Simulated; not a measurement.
An ordered 8-atom cell of ZnGeAs2 on the wurtzite lattice (P1): a relaxation of cell and atoms in a plane-wave code (PBEsol). It starts from a supercell of the PBEsol minimum, slightly strained and with each coordinate displaced at random by about 0.03 Å.

```yaml
crystal:
  lattice:
    - [3.9260481149, 0.0919396467, 0.0088024741]
    - [0.1593271459, 6.7938412235, -0.0439712268]
    - [0.0145167201, -0.0418451746, 6.5186022365]
  atoms:
    - { symbol: Zn, position: [-0.0039006336, 0.3314301748, -0.0009464317] }
    - { symbol: Ge, position: [0.4905037743, 0.8437234464, 0.0074543378] }
    - { symbol: Ge, position: [0.4905991745, 0.163355177, 0.5000458124] }
    - { symbol: Zn, position: [-0.0083895986, 0.6758728384, 0.4948631939] }
    - { symbol: As, position: [0.0073144143, 0.3421640522, 0.6265913405] }
    - { symbol: As, position: [0.5031809321, 0.8222182742, 0.6244689524] }
    - { symbol: As, position: [0.4995066797, 0.1660538959, 0.1302806479] }
    - { symbol: As, position: [0.007416223, 0.6595246588, 0.1236503277] }
kpoints:
  mp_grid: { grid: [4, 4, 4] }
hamiltonian:
  xc: pbesol
scf:
  occupations: { method: fermi_dirac, width: 0.05 }
relax:
  f_tol: 0.01
  cell: {}
  max_steps: 120
output:
  write_density: true
  write_potential: true
  elf: true
  volumetric_format: npy
```

The trajectory has 5 recorded frames, each with positions in Å and forces in eV/Å. Some frames, the last among them, repeat a geometry solved again on a basis re-selected at its cell; pressure is positive in compression.

Step 1: energy 0.0 meV/atom from step 1, largest force component 0.980 eV/Å, pressure +2.70 GPa
```xyz
8
Lattice="3.9260 0.0919 0.0088 0.1593 6.7938 -0.0440 0.0145 -0.0418 6.5186" Properties=species:S:1:pos:R:3:forces:R:3 pbc="T T T"
Zn    0.0375    2.2514   -0.0208   -0.1097   -0.4923   -0.1290
Ge    2.0603    5.7769    0.0158    0.2633   -0.8370   -0.7098
Ge    1.9594    1.1340    3.2567    0.9543   -0.5935    0.2956
Zn    0.0819    4.5703    3.1960    0.9042   -0.2509   -0.2047
As    0.0923    2.2991    4.0695   -0.9799    0.0784    0.0783
As    2.1156    5.6062    4.0389   -0.9382    0.7569    0.5122
As    1.9894    1.1686    0.8463    0.1494    0.9323   -0.0789
As    0.1360    4.4762    0.7771   -0.2434    0.4060    0.2363
```

Step 2: energy -30.7 meV/atom from step 1, largest force component 0.400 eV/Å, pressure +0.71 GPa
```xyz
8
Lattice="3.9993 -0.0007 0.0093 0.0012 6.8255 -0.0327 0.0164 -0.0317 6.5082" Properties=species:S:1:pos:R:3:forces:R:3 pbc="T T T"
Zn    0.0122    2.2479   -0.0314   -0.1010   -0.2476   -0.0076
Ge    2.0082    5.7225    0.0002   -0.0285   -0.0816   -0.0602
Ge    1.9797    1.0809    3.2699    0.3051   -0.0823   -0.0970
Zn   -0.0342    4.6092    3.2369    0.3909   -0.1355   -0.0813
As    0.0157    2.2847    4.0388   -0.2880    0.1366    0.1479
As    2.0096    5.6240    4.0594   -0.4003    0.0626    0.0760
As    1.9949    1.1655    0.8200    0.0997    0.2202    0.0061
As    0.0033    4.5160    0.8060    0.0220    0.1276    0.0161
```

Step 3: energy -34.3 meV/atom from step 1, largest force component 0.040 eV/Å, pressure -0.23 GPa
```xyz
8
Lattice="4.0102 0.0001 -0.0014 0.0023 6.8583 0.0055 -0.0023 0.0054 6.5401" Properties=species:S:1:pos:R:3:forces:R:3 pbc="T T T"
Zn   -0.0078    2.2366   -0.0084    0.0009   -0.0072   -0.0010
Ge    2.0081    5.7627    0.0181   -0.0072    0.0026    0.0131
Ge    1.9946    1.1065    3.2851    0.0049   -0.0042    0.0125
Zn   -0.0113    4.6329    3.2637    0.0041    0.0095   -0.0070
As   -0.0101    2.3224    4.0942   -0.0032   -0.0402   -0.0203
As    1.9947    5.6720    4.1029    0.0013    0.0375    0.0146
As    1.9975    1.1961    0.8296    0.0026   -0.0248    0.0059
As    0.0029    4.5475    0.8263   -0.0036    0.0267   -0.0178
```

Step 4: energy -34.4 meV/atom from step 1, largest force component 0.007 eV/Å, pressure -0.01 GPa
```xyz
8
Lattice="4.0068 -0.0003 0.0001 0.0017 6.8489 0.0002 0.0004 0.0003 6.5337" Properties=species:S:1:pos:R:3:forces:R:3 pbc="T T T"
Zn   -0.0066    2.2304   -0.0112    0.0001   -0.0029   -0.0023
Ge    1.9989    5.7535    0.0160   -0.0005    0.0070    0.0029
Ge    1.9967    1.1027    3.2827    0.0004   -0.0071    0.0029
Zn   -0.0060    4.6260    3.2558    0.0007    0.0030   -0.0024
As   -0.0066    2.3153    4.0866   -0.0001   -0.0046   -0.0013
As    1.9976    5.6641    4.0973   -0.0001    0.0060    0.0009
As    1.9967    1.1921    0.8303    0.0002   -0.0059    0.0007
As   -0.0046    4.5412    0.8198   -0.0005    0.0044   -0.0014
```

Step 5: energy -34.7 meV/atom from step 1, largest force component 0.007 eV/Å, pressure 0.00 GPa
```xyz
8
Lattice="4.0068 -0.0003 0.0001 0.0017 6.8489 0.0002 0.0004 0.0003 6.5337" Properties=species:S:1:pos:R:3:forces:R:3 pbc="T T T"
Zn   -0.0066    2.2304   -0.0112    0.0004   -0.0029   -0.0023
Ge    1.9989    5.7535    0.0160   -0.0005    0.0070    0.0029
Ge    1.9967    1.1027    3.2827    0.0004   -0.0071    0.0029
Zn   -0.0060    4.6260    3.2558    0.0004    0.0031   -0.0023
As   -0.0066    2.3153    4.0866    0.0000   -0.0045   -0.0013
As    1.9976    5.6641    4.0973    0.0001    0.0059    0.0007
As    1.9967    1.1921    0.8303    0.0000   -0.0058    0.0006
As   -0.0046    4.5412    0.8198   -0.0006    0.0043   -0.0013
```

The walk took 4 steps, besides SCFs solved again on a fresh basis, and changed the volume by +3.2 %. The last SCF, on a fresh basis, lies 34.7 meV an atom below the first. Final cell: space group Pmc2_1 (No. 26), orthorhombic; conventional cell a = 4.007 Å, b = 6.849 Å, c = 6.534 Å, 22.41 Å³ an atom. Around Zn lie 4 As at 2.41–2.46 Å; around Ge lie 4 As at 2.43–2.48 Å; around As lie 2 Zn at 2.44–2.46 Å and 2 Ge at 2.48 Å; around As lie 2 Zn at 2.41 Å and 2 Ge at 2.43–2.45 Å.

Command: `dft run input.yaml --threads 4 --pin off --max-ram 4608MiB --backend cpu --events-out ev --progress --plain --runs-dir out`.

**Question.** What wall time did it need on 4 threads of Arm Neoverse V1 (shared host), load about 0.6 per core, and how much host memory at the peak?

**Answer.** About 79 s, with a peak of 0.77 GiB.

(Calculated; spin-unpolarised; the phase may be known or hypothetical.)
